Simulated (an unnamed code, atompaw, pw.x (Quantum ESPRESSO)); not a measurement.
**From atom to crystal: PAW (atompaw) potential for Si**

```json
{
  "Element": "Si",
  "Generator": "atompaw 4.2.0.5",
  "Type": "PAW",
  "Functional": "PBEsol",
  "Relativity": "scalar-relativistic",
  "Frozen core": "[Ne]",
  "Valence charge": "4",
  "Reference configuration": "3s2 3p2",
  "Partial waves": "3s (bound): rc 2.25 bohr; 3s channel at 0.25 Ry: rc 1.45 bohr; 3p (bound): rc 2.25 bohr; 3p channel at 1.95 Ry: rc 2.25 bohr; 3d channel at 0.05 Ry: rc 1.90 bohr; 3d channel at 2.45 Ry: rc 1.90 bohr",
  "Local potential": "ultrasoft scheme with l = 3 at 0.5 Ry, radius 1.70 bohr",
  "Core correction": "smooth core density matched at 1.55 bohr",
  "Augmentation charge": "sinc compensation charge, radius 1.95 bohr; PAW radius 2.25 bohr; waves and projectors: custom rrkj vanderbiltortho"
}
```

Atomic tests: cutoffs needed: 8 Ry and 12 Ry (the cutoffs (Ry, on a coarse ladder) from which the occupation-weighted sum of valence levels, in a spherical-Bessel basis at the reference potential, stays within 10 and 1 mRy of its value at 400 Ry); ghost test: no extra level below or beside the all-electron valence levels (s, p, d, f tested) (spherical-Bessel basis up to 400 Ry, 20 bohr box); lowest eigenvalue of the overlap operator: 0.08 (s channel).

Crystal test: fcc Si in pw.x 7.5, no spin, 15³ k-points, Fermi–Dirac smearing 0.01 Ry, cutoffs 40/400 Ry. The reference is all-electron LAPW (unnamed code) with the same functional, mesh and smearing; V0 and B0 come from Birch–Murnaghan fits to the pressures at five volumes. Errors are pseudo minus all-electron; Δ is the rms difference of the E(V) curves that follow from these fits, minima aligned, over ±6 % about the mean V0. Mesh and smearing are coarse, so the numbers serve the comparison and aren't converged zero-temperature values; the lattice is a test structure that the element need not adopt.

```json
{"V (Å³/atom)": "13.301", "P all-electron (GPa)": "5.73", "P pseudo (GPa)": "5.64"}
{"V (Å³/atom)": "13.651", "P all-electron (GPa)": "2.91", "P pseudo (GPa)": "2.81"}
{"V (Å³/atom)": "14.001", "P all-electron (GPa)": "0.43", "P pseudo (GPa)": "0.34"}
{"V (Å³/atom)": "14.351", "P all-electron (GPa)": "-1.75", "P pseudo (GPa)": "-1.84"}
{"V (Å³/atom)": "14.701", "P all-electron (GPa)": "-3.67", "P pseudo (GPa)": "-3.75"}
```

All-electron: a0 = 3.832 Å (V0 = 14.07 Å³/atom), B0 = 91.1 GPa.

Pseudopotential: mean pressure error (GPa): -0.09; a0 (Å): 3.831; a0 error (%): -0.03; B0 error (%): +0.3; Δ (meV/atom): 0.3.

Problem. At the middle volume, how do free energy and pressure move when the wave cutoff is lowered (ecutrho held at 400 Ry)?

Solution.

| cutoff (Ry) | shift of F (meV/atom) | shift of P (GPa) |
| --- | --- | --- |
| 18 | +15.0 | -0.27 |
| 24 | +2.6 | -0.07 |
| 32 | +0.4 | +0.00 |

The run at the middle volume (120 k-points, 7 iterations) took about 18 s on one core of a shared host (AMD EPYC 7R43 64-Core Processor, 256 threads, 1004 GiB, load 118).
